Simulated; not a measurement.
Polymorphs of Ge2Sb3O

These are results of an electronic-structure code, DFT PBE, scalar-relativistic, plane waves, PAW, not measurements. Settings: cutoff 420 eV, Γ-centred meshes spaced at most about 0.3 Å⁻¹, and about 0.25 Å⁻¹ or finer for metals (2π included), Gaussian smearing. No spin polarisation.

Formation energies are uncorrected and refer to the elements' standard structures at the same level (O₂ as a molecule).

Temperature and zero-point effects are left out. The comparison covers the computed candidates alone. These runs have no spin–orbit coupling, which can matter for Sb.

Invented guesses were relaxed alike, and ends that match in structure were merged. ΔE counts from the first row. Coordination counts Ge or Sb atoms around O (for each partner element, those within 1.25 times its shortest distance or 1.15 times the sum of covalent radii, where it is the nearest in units of that sum or under 1.3; the shortest distance is added where it exceeds 1.18 times the sum of covalent radii). The ends were matched against large subsets of the Crystallography Open Database and the Materials Project, so a missing match doesn't prove that a structure is unreported.

| # | reached from | type and space group | atoms | Å³/atom | coordination | ΔE (meV/atom) | gap on mesh (eV) | in databases |
| --- | --- | --- | --- | --- | --- | --- | --- | --- |
| 1 | random cell | I4/mmm (No. 139) | 6 | 25.0 | O 2 | 0 | 0.00 | no match |
| 2 | Li3LaAs2 type (P-3m1) | P-3m1 (No. 164) | 6 | 22.3 | O 6 from 2.5 Å | 36 | 0.00 | no match |
| 3 | Al3Ni2Pt type (P4/mmm) | P4/mmm (No. 123) | 6 | 20.7 | O 8 from 2.8 Å | 179 | 0.00 | no match |
| 4 | Sr2AlGa3 type (P-6m2) | P-6m2 (No. 187) | 6 | 22.1 | O 5 from 2.9 Å | 340 | 0.00 | no match |
| 5 | CeAl3Ni2 type (P6/mmm) | P6/mmm (No. 191) | 6 | 25.9 | O 6 from 3.5 Å | 663 | 0.00 | no match |

The lowest: Space group I4/mmm (No. 139), tetragonal, a = 5.513 Å, c = 9.888 Å. Around Ge lie 1 O at 1.78 Å, 4 Sb at 2.84 Å and 1 Sb at 3.16 Å; around Sb on a site of symmetry -4m2 lie 4 Ge at 2.84 Å; around Sb on a site of symmetry 4/mmm lie 2 Ge at 3.16 Å; O has 2 Ge at 1.78 Å. Its energy over the elements is +0.03 eV/atom. The separate elements lie lower, so it is unstable against them. An observed structure of this formula, if there is one, may be missing.

Space group I4/mmm (No. 139). a = 5.513 Å, b = 5.513 Å, c = 9.888 Å, α = 90.00°, β = 90.00°, γ = 90.00°
```tsv
atom	site	symmetry	x	y	z
Ge	4e	4mm	0.0000	0.0000	0.1802
Sb	4d	-4m2	0.0000	0.5000	0.2500
Sb	2b	4/mmm	0.5000	0.5000	0.0000
O	2a	4/mmm	0.0000	0.0000	0.0000
```

The second: Space group P-3m1 (No. 164), trigonal, a = 3.959 Å, c = 9.855 Å. Ge is surrounded by 3 O at 2.51 Å, 3 Sb at 2.98 Å and 3 Ge at 3.07 Å; Sb on a site of symmetry -3m has 6 Sb at 3.03 Å; around Sb on a site of symmetry 3m lie 3 Ge at 2.98 Å and 3 Sb at 3.03 Å; around O lie 6 Ge at 2.51 Å. Counting Ge or Sb atoms around O, the first has O 2 and the second has O 6 from 2.5 Å. The second holds Sb–Sb nets (shortest 3.03 Å); in the first the shortest Sb–Sb distance is 3.70 Å. Cells relaxed within their symmetry can be saddle points. Some structure types and database cells were kept out of the candidates from the start, so a known form may be missing.
